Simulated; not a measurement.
System: Cs$_{2}$PdC$_{2}$ (parent space group No. 164, strained and rattled), 5 atoms in the cell.

The calculation used HSE06, plane waves, PAW datasets (generated soft set 1) in a development build.

Cutoff 420 eV; exchange singularity: regularized; k-mesh 2×2×2 Γ-centred; Fermi–Dirac smearing of 0.15 eV; no spin polarisation; no spin–orbit coupling.

```
CELL_PARAMETERS angstrom
0.05561 0.04872 5.01927
5.57995 0.01551 0.06000
-2.77655 4.86882 0.01552
ATOMIC_POSITIONS crystal
Cs 0.10661 0.74191 0.49441
Cs 0.54409 0.10084 0.17836
Pd 0.80873 0.44659 0.83766
C 0.45284 0.44055 0.85457
C 0.19799 0.40997 0.81527
```

Forces on the other atoms:

```csv
atom,Fx (eV/Å),Fy (eV/Å),Fz (eV/Å)
Cs1,0.210,0.042,-0.077
C4,-0.271,-0.527,-8.034
C5,0.125,0.520,5.006
```

Problem. What forces (eV/Å) act on Cs2 and Pd3, and what is the pressure?

Solution. Cs2: (-0.043, -0.037, 0.036); Pd3: (-0.020, 0.001, 3.069). The pressure is 5.55 GPa.

The stress includes the program's correction for the finite plane-wave basis.

The k-mesh is coarse, so these values belong to this mesh and can lie far from the converged ones.
